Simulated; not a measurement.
# Al2Pt: a single-point run

Wanted: a converged single-point run for Al2Pt, and a check of what comes out. The structure is shown as the input types it.

Computed with an electronic-structure code (Kohn-Sham DFT, with the functional, basis and potentials that each input names (as first typed), unless a step's input says otherwise).

**1. The system as given**

It takes space group Fm-3m (No. 225, cubic). The conventional cell has a = 5.947 Å, b = 5.947 Å, c = 5.947 Å, α = 90.00°, β = 90.00°, γ = 90.00°. Al (site symmetry -43m) has 4 Pt at 2.58 Å as nearest neighbours. Around Pt (site symmetry m-3m) lie 8 Al at 2.58 Å.

As a file:

```
Al Pt
1.0
     0.00000    2.97353    2.97353
     2.97353    0.00000    2.97353
     2.97353    2.97353    0.00000
Al Pt
2 1
Direct
  0.25000 0.25000 0.25000
  0.75000 0.75000 0.75000
  0.00000 0.00000 0.00000
```

**2. Running it**

Input file input.yaml:

```yaml
crystal:
  lattice:
    - [0.0, 2.9735292329, 2.9735292329]
    - [2.9735292329, 0.0, 2.9735292329]
    - [2.9735292329, 2.9735292329, 0.0]
  atoms:
    - { symbol: Al, position: [0.25, 0.25, 0.25] }
    - { symbol: Al, position: [0.75, 0.75, 0.75] }
    - { symbol: Pt, position: [0.0, 0.0, 0.0] }
kpoints:
  mp_grid: { grid: [11, 11, 11] }
scf:
  occupations: { method: fermi_dirac, width: 0.05 }
  max_iter: 50
hamiltonian:
  xc: pbe
  pseudopotentials: { kind: paw }
  hubbard: { sites: [{ species: Al, l: f, u_eff: 30.0 }] }
output:
  forces: true
  stress: true
  eigenvalues: true
  efg: { contact_densities: true }
  populations: true
```

Run with:

```console
dft run input.yaml --threads 1 --pin off --max-ram 3072MiB --backend cpu --events-out ev --progress --plain --runs-dir out
```

Log:

```text
Error: inconsistent input (hamiltonian.hubbard.sites[].l, hamiltonian.hubbard.sites[].shell): the file of Al doesn't list 4f, and it can't be added: PBE doesn't bind the shell 4f of the free atom, whose level lies at +1.02 eV. Type an atom or ion with it (hamiltonian.pseudopotentials.projection_atoms), take another file or name another shell
```

Wall time 0.21 s (1 thread of Intel Xeon Platinum 8259CL at 2.50GHz (Skylake/Cascade Lake), shared host); peak memory 0.09 GiB.

**3. Diagnosis**

Nothing was computed: the input was turned down at the start. Its message: «inconsistent input (hamiltonian.hubbard.sites[].l, hamiltonian.hubbard.sites[].shell): the file of Al doesn't list 4f, and it can't be added: PBE doesn't bind the shell 4f of the free atom, whose level lies at +1.02 eV ...»

In the input, hamiltonian.hubbard.sites is [{species: Al, l: f, u_eff: 30.0}]. There is no such shell to put a U on.

Remedy: delete hamiltonian.hubbard.sites.

**4. Second try**

Level of this run: DFT, PBE, all-electron PAW with datasets made for the crystal, scalar-relativistic.

Other changes include scf.max_iter, hamiltonian.pseudopotentials, output requests.

input.yaml: that of step 2 with these lines changed.

```diff
@@ -13,7 +13,5 @@
   occupations: { method: fermi_dirac, width: 0.05 }
-  max_iter: 50
 hamiltonian:
   xc: pbe
-  pseudopotentials: { kind: paw }
-  hubbard: { sites: [{ species: Al, l: f, u_eff: 30.0 }] }
+  pseudopotentials: { kind: all_electron, datasets: crystal }
 output:
@@ -23,2 +21 @@
   efg: { contact_densities: true }
-  populations: true
```

Run with:

```console
dft run input.yaml --threads 1 --pin off --max-ram 3072MiB --backend cpu --events-out ev --progress --plain --runs-dir out
```

Excerpt of the output:

```text
[...]
Basis set: ecut = 260 eV, 531 PW (Γ), exchange–correlation on 48×48×48 points (8 copies of the dense FFT grid, shifted against one another)
[...]
k-points: 56 of 1331
[...]
SCF iter   1: F=—  HF=-514175.626233 eV  |F-HF|=—  |Δ(HF+E_count)|=         —  Δρ=8.28e-2  dr2=3.64e0  ethr=2.05e-2  ⟨swp⟩=2.4  Hψ=4051  notcnv=0
preconditioner: auto → Kerker (q_TF=auto, 2.238 Å⁻¹)  [metal: Δε(μ)=0.061 eV  Ē_g=7.921 eV  σ=0.050 eV  W_gap=0.29  n_scr=14 (ndim 8)  ℏωp=20.5 eV  f_vac=0.000  D(μ)=1.63/eV (n_scr^D=14)]
SCF iter   2: F=—  HF=-514175.161324 eV  |F-HF|=—  |Δ(HF+E_count)|=   4.65e-1  Δρ=3.31e-2  dr2=5.09e-1  ethr=2.05e-2  ⟨swp⟩=2.0  Hψ=1344  notcnv=0
[...]
SCF iter   8: F=—  HF=-514175.023209 eV  |F-HF|=—  |Δ(HF+E_count)|=   1.77e-6  Δρ=4.83e-5  dr2=2.15e-6  ethr=2.14e-7  ⟨swp⟩=2.2  Hψ=1136  notcnv=0  defer=1
SCF iter   9: F=-514175.023210 eV  HF=-514175.023210 eV  |F-HF|=4.03e-8  |Δ(HF+E_count)|=   8.76e-7  Δρ=9.47e-6  dr2=7.42e-8  ethr=1.34e-8  ⟨swp⟩=3.0  Hψ=1459  notcnv=0  defer=1
[...]
SCF converged after 9 iterations
Free energy (F): -514175.023211 eV
[...]
E sigma→0 (E₀):  -514175.017822 eV
[...]
Fermi energy:    13.847337 eV
[...]
  P = ⅓ Tr σ = -0.0213 GPa (-0.213 kbar)
[...]
```

Wall time 12 s (1 thread of Intel Xeon Platinum 8259CL at 2.50GHz (Skylake/Cascade Lake), shared host); peak memory 0.52 GiB.

**5. Outcome**

| quantity | value |
| --- | --- |
| first try | refused |
| cause | U on a missing shell |
| second try | converged, 9 SCF cycles |
| total energy | -514175.0232 eV |
| pressure | -0.02 GPa |
| gap on the mesh | none (metal on this mesh) |
| largest force | 0.000 eV/Å |

**Reading.** The second try converges in 9 SCF cycles.
